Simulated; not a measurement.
The elements of this relaxed trial crystal are hidden behind letters.

```
lattice vectors (Å)
  -2.3795    2.3795    4.4102
   2.3795   -2.3795    4.4102
   2.3795    2.3795   -4.4102
fractional positions
X 0.5000 0.0000 0.5000
X 0.0000 0.5000 0.5000
X 0.2798 0.2798 0.0000
X 0.7202 0.7202 0.0000
Z 0.0000 0.0000 0.0000
Q 0.7500 0.2500 0.5000
Q 0.2500 0.7500 0.5000
Q 0.5000 0.5000 0.0000
```

Method: DFT PBE, scalar-relativistic, plane waves, PAW. Cutoff 420 eV, Γ-centred 12×12×12 mesh (8-atom cell), Gaussian smearing of 0.10 eV, no spin polarisation.

- Space group: I4/mmm (No. 139)
- Conventional cell: a = 4.759 Å, c = 8.820 Å
- Volume per atom: 12.49 Å³
- Density: 6.58 g/cm³
- Formation energy: +0.41 eV/atom
- Gap on the 12×12×12 mesh of the 8-atom cell: 0 eV (a metal)

Energies are uncorrected and count from the elements' standard states at the same level.

Question: X is a p-block element of period 4, Z is a p-block element of period 4 and Q is a p-block element of period 2. Which elements are they?

Answer: X = Ga, Z = As, Q = N, so the formula is Ga4AsN3. Density times volume gives a mean mass of 6.58 × 12.49/1.6605 = 49.5 u per atom, and this set has 49.5 u. Ga on a site of symmetry mmm has 2 N at 2.21 Å, 2 As at 2.38 Å and 2 N at 2.38 Å; around As lie 6 Ga at 2.38–2.47 Å; N on a site of symmetry -4m2 is surrounded by 2 Ga at 2.21 Å and 4 Ga at 2.39 Å; 2 more sites not described. Other sets within the hints have nearly the same mass, so mass alone doesn't settle it; this one was computed.

A structure relaxed within its symmetry needn't be a true minimum. Another cell of Ga4AsN3 relaxed alike, in P-4m2, lies 0.60 eV/atom lower, so this cell isn't the stable form at this level.

Wall-clock times with 8 atoms in the input, where recorded: PBE single point, 16 s; PBE cell relaxation (3 runs), 2.4 to 4.9 min each. They ran on one thread of Arm Neoverse V1. Launch command: `dft run input.yaml --threads 1 --pin off --max-ram 2560MiB --backend cpu --events-out ev --progress --plain --runs-dir out`. This isn't a like-for-like benchmark. The hosts were shared, so the times are rough. The program was a development build.
